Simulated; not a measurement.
# TlCl (rocksalt): zone-centre phonons and dielectric response

Perturbation theory with PBEsol on the PBEsol cell, ground state and force constants on a 6×6×6 mesh. No spin polarisation and no zero-point or thermal motion; the cell was built from a prototype and may be hypothetical.

Space group Fm-3m (No. 225), cubic; a = 6.336 Å in the conventional setting, 31.79 Å³ an atom. Tl is surrounded by 6 Cl at 3.17 Å; Cl is surrounded by 6 Tl at 3.17 Å.

```
Tl Cl
1.0
     0.00000    3.16789    3.16789
     3.16789    0.00000    3.16789
     3.16789    3.16789    0.00000
Tl Cl
1 1
Direct
  0.00000 0.00000 0.00000
  0.50000 0.50000 0.50000
```

Optical modes without the longitudinal term:

| ω (cm⁻¹) | degeneracy | IR intensity, summed over the level ((D/Å)²/amu) |
| --- | --- | --- |
| 76 | 3 | 8.01 |

The optical mode at Γ lies at 76 cm⁻¹ without the longitudinal term. With the long-range field the highest mode reaches 158 cm⁻¹.

ε∞: 4.64 in all directions. With the ions relaxed, ε⁰ is 20.3 in all directions. Born charges, averaged over directions: Tl +1.87, Cl -1.87 e.

With one polar mode in a cubic crystal the Lyddane-Sachs-Teller relation applies: (ω_LO/ω_TO)² = (158.2/75.7)² = 4.369, and ε⁰/ε∞ = 20.277/4.642 = 4.369. The refractive index √ε∞ is 2.15.

For comparison, on the r2SCAN cell the mean ε∞ is 4.05 with r2SCAN (ground state on 6×6×6; least gap 2.71 eV in its run on 8×8×8 and the special points), 4.26 with PBE (ground state on 6×6×6; least gap 2.41 eV in its run on 8×8×8 and the special points).

Spin-orbit coupling is left out; in compounds of Pb, Bi, Tl or Hg it can lower a gap by up to about 1 eV, split its edges or invert the bands.

Cost: 8 timed runs behind this took 2.6 to 67 s of wall time each (median 11 s), on 2 threads of Intel Xeon Platinum 8259CL (Skylake/Cascade Lake). Among them: PBE band structure (2 atoms), 2.6 s; PBEsol relaxation (2 atoms), 3.8 s; r2SCAN single point (2 atoms), 4.7 s; r2SCAN relaxation (2 atoms), 8.4 s; PBE relaxation (2 atoms), 13 s; PBEsol phonon run, 22 s. Each time covers all that its run computed. The hosts were shared with other jobs. The program was a development build.
